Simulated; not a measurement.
Level of theory: DFT PBE, scalar-relativistic, plane waves, PAW. Settings: cutoff 420 eV, Γ-centred meshes spaced at most about 0.3 Å⁻¹, and about 0.25 Å⁻¹ or finer for metals (2π included), Gaussian smearing. No spin polarisation.

All energies are static (0 K, no zero-point motion).

Two relaxed structures of Si₂As:

A.

```
CELL_PARAMETERS angstrom
3.71817 0.00000 0.00000
0.00000 7.03428 0.00000
0.00000 0.00000 5.85547
ATOMIC_POSITIONS crystal
Si 0.00000 0.83316 0.44129
Si 0.00000 0.16684 0.44129
Si 0.50000 0.33316 0.55871
Si 0.50000 0.66684 0.55871
As 0.00000 0.00000 0.08753
As 0.50000 0.50000 0.91247
```

B.

```
CELL_PARAMETERS angstrom
-2.41712 2.41712 4.36446
2.41712 -2.41712 4.36446
2.41712 2.41712 -4.36446
ATOMIC_POSITIONS crystal
Si 0.60570 0.10570 0.50000
Si 0.89430 0.39430 0.50000
Si 0.14430 0.14430 0.00000
Si 0.85570 0.85570 0.00000
As 0.25000 0.75000 0.50000
As 0.50000 0.50000 0.00000
```

Problem. Which would you expect to be lower, and how large is the difference?

Solution. B is lower, by 138 meV/atom. A has space group Pmmn (No. 59), 25.5 Å³/atom and no gap on its mesh; B has space group I4_1/amd (No. 141), 17.0 Å³/atom and no gap. Counting As atoms around Si (those within 1.25 times the shortest such distance or 1.15 times the sum of covalent radii, 1.27 where that leaves under three; a plus sign parts nearer from farther groups), A has Si 1 and B has Si 2+1. A holds Si–Si nets (shortest 2.30 Å); B holds Si–Si bonds in all directions (shortest 2.44 Å). Even the lower one lies +0.25 eV/atom against the reference forms of the elements (uncorrected), so neither is stable at this level. In A, around Si lie 3 Si at 2.30–2.35 Å and 1 As at 2.38 Å; As has 2 Si at 2.38 Å. In B, Si is surrounded by 3 Si at 2.44–2.52 Å, 2 As at 2.59 Å and 1 As at 3.10 Å; As has 4 Si at 2.59 Å. Both come from invented guesses.

No dispersion correction is applied, so the spacing and binding between layers, chains or molecules are poorly described (Pmmn), and this can change margins and order among such cells. Cells relaxed within their symmetry can be saddle points.
